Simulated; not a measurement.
Consider a crystal of LaLu2N3 in space group P-3m1 (No. 164), with La on 1a; Lu on 2d; N on 1b and 2d. The guess for LaLu2N3 was proposed by analogy with related compounds.

Method: DFT PBE, scalar-relativistic, plane waves, PAW. Cutoff 420 eV, Γ-centred mesh, Gaussian smearing, no spin polarisation.

Formation energies are uncorrected and refer to the elements' standard structures at the same level (N₂ as a molecule).

Question: Predict the relaxed structure.

Answer:

Space group P-3m1 (No. 164). a = 3.483 Å, b = 3.483 Å, c = 8.627 Å, α = 90.00°, β = 90.00°, γ = 120.00°
```json
{"atom": "La", "site": "1a", "symmetry": "-3m.", "x": "0.0000", "y": "0.0000", "z": "0.0000"}
{"atom": "Lu", "site": "2d", "symmetry": "3m.", "x": "0.6667", "y": "0.3333", "z": "0.6569"}
{"atom": "N", "site": "1b", "symmetry": "-3m.", "x": "0.0000", "y": "0.0000", "z": "0.5000"}
{"atom": "N", "site": "2d", "symmetry": "3m.", "x": "0.6667", "y": "0.3333", "z": "0.1869"}
```

La is surrounded by 6 N at 2.58 Å, 6 La at 3.48 Å and 6 Lu at 3.58 Å; around Lu lie 6 N at 2.42 Å, 9 Lu at 3.37–3.48 Å and 3 La at 3.58 Å; N on a site of symmetry -3m has 6 Lu at 2.42 Å; N on a site of symmetry 3m has 3 Lu at 2.42 Å and 3 La at 2.58 Å. Another local minimum with the same sites may exist.

Question: Where does its energy lie, and is it a metal?

Answer: The formation energy is −1.53 eV/atom and the gap on the 12×12×4 mesh of the 6-atom cell is 0 eV (the bands meet within 0.015 eV). It lies below the elements, which doesn't yet make it stable against other compounds or structures.

The last run used Gaussian smearing of 0.10 eV. The zero gap may come from the functional, which often closes small gaps, or the cell may be a true semimetal. A later test with randomly moved atoms came back to the same energy, though modes that don't fit the test's cell weren't probed.

Run times: of two of the runs behind this (PBE cell relaxation; inputs of 6 atoms), the shorter needed 25 s of wall time and the longer 2.7 min, on one thread of Intel Xeon at 2.7 GHz. Launch command: `dft run input.yaml --threads 1 --pin off --max-ram 2560MiB --backend cpu --events-out ev --progress --plain --runs-dir out`. The hosts were shared, and the program was a development build.
